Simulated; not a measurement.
Theory: DFT PBE, scalar-relativistic, plane waves, PAW. All cells share a 420 eV cutoff and Γ-centred k meshes spaced at most about 0.3 Å⁻¹ (about 0.25 or finer for metals, 2π included). No spin polarisation.

Temperature and zero-point effects are left out.

Question: Which of these relaxed structures of BaBCl₃ is the lowest in energy?
1. Space group P6/mmm (No. 191), hexagonal, a = 6.271 Å, c = 6.352 Å. Ba has 6 Cl at 3.14 Å and 2 B at 3.18 Å; B has 2 Ba at 3.18 Å; around Cl lie 4 Cl at 3.14 Å and 2 Ba at 3.14 Å.
2. Space group P-4m2 (No. 115), tetragonal, a = 4.138 Å, c = 11.823 Å. Ba has 4 Cl at 2.85 Å; B has 4 Cl at 2.93 Å (long against covalent radii, as for large ions); Cl on a site of symmetry 2mm is surrounded by 2 Ba at 2.85 Å; Cl on a site of symmetry -4m2 is surrounded by 4 B at 2.93 Å (long against covalent radii, as for large ions).
3. Space group Pm-3m (No. 221), cubic, a = 5.963 Å. Ba is surrounded by 6 Cl at 2.98 Å; B has 12 Cl at 4.22 Å (long against covalent radii, as for large ions); Cl is surrounded by 2 Ba at 2.98 Å, 4 B at 4.22 Å and 8 Cl at 4.22 Å.
4. Space group Pm-3m (No. 221), cubic, a = 4.896 Å. Ba is surrounded by 12 Cl at 3.46 Å; B is surrounded by 6 Cl at 2.45 Å; Cl has 2 B at 2.45 Å, 4 Ba at 3.46 Å and 8 Cl at 3.46 Å.

Answer: 4. The next of these, cell 2, lies 0.40 eV/atom higher. Forms: cell 4 cubic perovskite type, Pm-3m; cell 2 P-4m2; cell 3 cubic perovskite type, Pm-3m; cell 1 P6/mmm. All come from invented guesses.

Weakly bound directions are ill-defined at this level, which has no dispersion term (P-4m2), and this can change margins and order among such cells. A magnetic state wasn't ruled out in cells without spin, among them Pm-3m at 23.5 Å³/atom, P6/mmm. Cells relaxed within their symmetry can be saddle points. Some candidate types were left out of the draw beforehand, so a known form may be missing.
